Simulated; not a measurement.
All numbers below come from DFT PBE, scalar-relativistic, plane waves, PAW. Each cell gets a short relaxation within its symmetry: 420 eV, a coarse mesh through Γ, smearing of 0.15 eV, at most 16 steps to 0.08 eV/Å and 0.8 GPa. No spin polarisation. Energies are free energies per atom, good to about 0.1 eV/atom between metallic cells, end volumes are rough, and groups of ends are read at 0.1 Å.

Two trial cells of MgZn3Se3S, not yet relaxed:

A.

```
Mg Zn Se S
1.0
     4.40257    0.00000    0.00000
     0.00000    4.40257    0.00000
     0.00000    0.00000   10.68815
Mg Zn Se S
1 3 3 1
Cartesian
  0.0000 0.0000 10.0269
  2.2013 2.2013 5.3667
  0.0000 0.0000 2.7257
  2.2013 2.2013 7.0334
  2.2013 0.0000 7.8797
  0.0000 2.2013 7.8797
  2.2013 2.2013 0.3649
  2.2013 2.2013 3.6919
```

B.

```
Mg Zn Se S
1.0
     7.92000    0.00000    0.00000
     0.00000    6.86000    0.00000
     0.00000    0.00000    6.47000
Mg Zn Se S
2 6 6 2
Direct
  0.50000 0.16670 0.50000
  0.00000 0.83330 0.00000
  0.75000 0.66670 0.50000
  0.25000 0.66670 0.50000
  0.00000 0.16670 0.50000
  0.25000 0.33330 0.00000
  0.75000 0.33330 0.00000
  0.50000 0.83330 0.00000
  0.00000 0.83330 0.37500
  0.75000 0.33330 0.37500
  0.25000 0.33330 0.37500
  0.50000 0.16670 0.87500
  0.75000 0.66670 0.87500
  0.25000 0.66670 0.87500
  0.50000 0.83330 0.37500
  0.00000 0.16670 0.87500
```

Problem. Compare their energies before and after the relaxation.

Solution. As given, B is lower by 2.04 eV/atom. Relaxed, B is lower by 0.88 eV/atom, so the order holds. A goes from P4mm at 25.9 Å³/atom to P4mm at 25.9 Å³/atom and gains 1.21 eV/atom. B goes from Pmn2_1 at 22.0 Å³/atom to Pmn2_1 at 23.5 Å³/atom and gains 0.05 eV/atom. The closest pair in A goes from Zn–Zn at 1.67 Å to Zn–S at 2.28 Å. The closest pair in B goes from Mg–S, Mg–Se and Zn–S at 2.43 Å to Zn–S at 2.37 Å. At the end: counting S or Se atoms around Mg and Zn (for each partner element, those within 1.25 times its shortest distance or 1.15 times the sum of covalent radii, where it is the nearest in units of that sum or under 1.3; the shortest distance is added where it is long for a bond; a slash parts the counts of unlike sites), A has Mg 8, Zn 1/4/4 from 3.1 Å and B has Mg 4, Zn 4.

Run times: of two of the runs behind this (PBE cell relaxation; inputs of 8 to 16 atoms), the shorter took 73 s of wall time and the longer 1.8 min, on one thread of Intel Xeon at 2.7 GHz. Launch command: `dft run input.yaml --threads 1 --pin off --max-ram 2560MiB --backend cpu --events-out ev --progress --plain --runs-dir out`. The hosts were shared, so the times are rough. The program was a development build.
